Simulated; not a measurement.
## Al4C3: from a trial structure to a relaxed crystal

These are results of an electronic-structure code, DFT PBE, scalar-relativistic, plane waves, PAW, not measurements. Cutoff 420 eV, Γ-centred k mesh, Gaussian smearing, no spin polarisation in the final step.

The start is a random cell of Al4C3 with space group P6mm (No. 183), drawn with lower limits on the distances.

```
CELL_PARAMETERS angstrom
5.30385 0.00000 0.00000
-2.65193 4.59327 0.00000
0.00000 0.00000 4.02379
ATOMIC_POSITIONS crystal
Al 0.00000 0.00000 0.00041
Al 0.50000 0.00000 0.93653
Al 0.00000 0.50000 0.93653
Al 0.50000 0.50000 0.93653
C 0.50000 0.00000 0.25000
C 0.00000 0.50000 0.25000
C 0.50000 0.50000 0.25000
```

Cell and atoms relax at zero pressure; the relaxation can't lower the symmetry of the start. After a coarse first stage the cell is made exact in the group found at 0.06 Å.

Energies over the elements count from the elements' standard structures at the same level, with no empirical corrections.

Problem. What does it relax into?

Solution. It ends in P6/mmm (No. 191). Conventional cell: a = 5.282 Å, c = 3.923 Å. Al on Wyckoff site a (1 atom of the primitive cell) has 6 C at 2.64 Å; around Al on Wyckoff site g (3 atoms of the primitive cell) lie 2 C at 1.96 Å; around C lie 2 Al at 1.96 Å.

```
Al C
1.0
     5.28218    0.00000    0.00000
    -2.64109    4.57450    0.00000
     0.00000    0.00000    3.92252
Al C
4 3
Direct
  0.00000 0.00000 0.00000
  0.50000 0.00000 0.50000
  0.00000 0.50000 0.50000
  0.50000 0.50000 0.50000
  0.50000 0.00000 0.00000
  0.00000 0.50000 0.00000
  0.50000 0.50000 0.00000
```

Problem. What are its volume, energy, density and gap?

Solution. The volume per atom is 13.54 Å³ and the density is 2.52 g/cm³. The energy over the elements is 1.52 eV/atom and the gap on the 12×12×10 mesh is 0 eV (a metal).

The final run used a 12×12×10 mesh on its 7-atom cell and 0.10 eV smearing. For metals, differences of a few meV/atom aren't resolved. Symmetry constrained the relaxation, so the result can be a saddle point.

Cost: 2 runs of about 1.2 core-minutes in all, on Intel Xeon 6975P-C (Granite Rapids) (shared hosts).